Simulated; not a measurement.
Theory: DFT PBE, scalar-relativistic, plane waves, PAW. Cutoff 420 eV, Γ-centred meshes of about 0.25 Å⁻¹ or finer for metals and 0.3 Å⁻¹ for insulators (2π included), Gaussian smearing. No spin polarisation.

These are static total energies at zero pressure.

Two relaxed structures of WBr4F2:

1.

```cif
data_structure
_symmetry_space_group_name_H-M 'P-1'
_symmetry_Int_Tables_number 2
_cell_length_a 6.7630
_cell_length_b 6.8506
_cell_length_c 6.8805
_cell_angle_alpha 97.361
_cell_angle_beta 115.401
_cell_angle_gamma 115.422
_cell_volume 240.28
loop_
_atom_site_label
_atom_site_type_symbol
_atom_site_symmetry_multiplicity
_atom_site_Wyckoff_symbol
_atom_site_fract_x
_atom_site_fract_y
_atom_site_fract_z
_atom_site_occupancy
W1 W 1 a 0.00000 0.00000 0.00000 1
Br1 Br 2 i 0.12123 0.82708 0.28960 1
Br2 Br 2 i 0.53614 0.70257 0.82447 1
F1 F 2 i 0.01469 0.80262 0.79969 1
```

2.

```cif
data_structure
_symmetry_space_group_name_H-M 'P1'
_symmetry_Int_Tables_number 1
_cell_length_a 6.7041
_cell_length_b 7.0806
_cell_length_c 7.1621
_cell_angle_alpha 61.498
_cell_angle_beta 64.894
_cell_angle_gamma 63.127
_cell_volume 256.90
loop_
_atom_site_label
_atom_site_type_symbol
_atom_site_symmetry_multiplicity
_atom_site_Wyckoff_symbol
_atom_site_fract_x
_atom_site_fract_y
_atom_site_fract_z
_atom_site_occupancy
W1 W 1 a 0.00358 0.99664 0.98767 1
Br1 Br 1 a 0.12582 0.33890 0.77731 1
Br2 Br 1 a 0.86240 0.66775 0.23026 1
Br3 Br 1 a 0.37669 0.76372 0.82517 1
Br4 Br 1 a 0.82837 0.08428 0.70676 1
F1 F 1 a 0.72426 0.17298 0.12694 1
F2 F 1 a 0.12388 0.93673 0.21189 1
```

Question: Which form is favoured at zero pressure, and by what margin per atom?

Answer: Cell 1 is lower, by 16 meV/atom. Cell 1 has space group P-1 (No. 2), 34.3 Å³/atom and a gap of 1.00 eV on its mesh; cell 2 has space group P1 (No. 1), 36.7 Å³/atom and a gap of 1.58 eV. Counting Br or F atoms around W (for each partner element, those within 1.25 times its shortest distance or 1.15 times the sum of covalent radii, where it is the nearest in units of that sum or under 1.3), cell 1 and cell 2 both have W 6. Both come from trial cells of a structure search.

Weakly bound directions are ill-defined at this level, which has no dispersion term (P-1, P1), and this can change margins and order among such cells. These runs have no spin–orbit coupling, which can matter for W. Kohn–Sham gaps at this level usually fall short of measured ones. With atoms moved at random, cell 1 and cell 2 came back.

Cost: of two of the runs behind this (PBE cell relaxation; inputs of 7 atoms), the shorter took 6.5 min of wall time and the longer 11 min, on 4 threads of Intel Xeon at 2.5 GHz (Skylake/Cascade Lake). Launch command: `dft run input.yaml --threads 4 --pin off --max-ram 10240MiB --backend cpu --events-out ev --progress --plain --runs-dir out`. The hosts were shared with other jobs. The program was a development build.
